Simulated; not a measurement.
ThCr2Si2-type GdCu2Si2

The computed numbers are results of PBE+U (U_eff = 6 eV on Gd 4f), scalar-relativistic (collinear spin) in a plane-wave PAW code at 420 eV, 8×8×8 k-mesh, Gaussian smearing of 0.05 eV; PAW files: the program's generated set soft_2.

```cif
data_structure
_symmetry_space_group_name_H-M 'I4/mmm'
_symmetry_Int_Tables_number 139
_cell_length_a 4.0135
_cell_length_b 4.0135
_cell_length_c 9.9748
_cell_angle_alpha 90.000
_cell_angle_beta 90.000
_cell_angle_gamma 90.000
_cell_volume 160.68
loop_
_atom_site_label
_atom_site_type_symbol
_atom_site_symmetry_multiplicity
_atom_site_Wyckoff_symbol
_atom_site_fract_x
_atom_site_fract_y
_atom_site_fract_z
_atom_site_occupancy
Gd1 Gd 2 a 0.00000 0.00000 0.00000 1
Cu1 Cu 4 d 0.00000 0.50000 0.25000 1
Si1 Si 4 e 0.00000 0.00000 0.38115 1
```

The Crystallography Open Database holds a cell of this formula and space group, from which this one stands far in volume, proportions or bonds. The database's entry of this formula in the relaxed cell's space group, I4/mmm, has axes of 3.922 × 3.922 × 9.993 Å and 15.37 Å³/atom (1988), the relaxed one 4.014 × 4.014 × 9.975 Å and 16.07.

Magnetic state: ferromagnetic, site spin moments Gd 7.08 μB.

The cell above was scaled in volume, and shape and atoms were relaxed at each volume within its symmetry. Energies are counted from the cell above.

The cell is relaxed to zero pressure at this level.

| V (Å³/atom) | ΔE (meV/atom) | P (GPa) | largest moment (μB) |
| --- | --- | --- | --- |
| 15.18 | 19.3 | 7.4 | 7.07 |
| 15.43 | 9.9 | 5.1 | 7.07 |
| 15.75 | 2.4 | 2.4 | 7.08 |
| 16.07 | 0.0 | 0.0 | 7.08 |
| 16.39 | 2.2 | -2.2 | 7.09 |
| 16.71 | 8.6 | -4.1 | 7.09 |
| 17.19 | 24.9 | -6.7 | 7.10 |
| 17.67 | 48.4 | -8.8 | 7.10 |

(1) What do the points give for the equilibrium volume, the bulk modulus and its pressure derivative (third-order Birch–Murnaghan)?

Answer:

(1) V0 = 16.07 Å³/atom, B0 = 115 GPa, B0′ = 4.4.

B0·V0 = 114.6 GPa × 16.07 Å³ = 11.50 eV/atom sets the scale: near the minimum ΔE ≈ ½ B0 V0 x², with x = V/V0 − 1, and a pressure of 1.1 GPa squeezes the volume by about 1 %. At the ends of the curve: x = −5.5 % predicts 17.4 meV/atom and the run gives 19.3; x = +10.0 % predicts 57.4 meV/atom and the run gives 48.4. The curve is steeper than the parabola on the compressed side and flatter on the expanded side: the bulk modulus rises with pressure.

Scalar-relativistic only: spin–orbit splittings of the heavy atoms' levels are missing. The run wasn't fully tested for a lower electronic state. Site moments are of spin, integrated over atomic spheres. No antiparallel order was tried.

Timing: 8 of the runs behind this (inputs of 5 atoms) took 16 to 32 s of wall time each (median 23 s), on 4 threads of Intel Xeon Platinum 8488C (Sapphire Rapids). Launch command: `dft run input.yaml --threads 4 --pin off --max-ram 8192MiB --backend cpu --events-out ev --progress --plain --runs-dir out`. The hosts were shared with other jobs. The program was a development build.
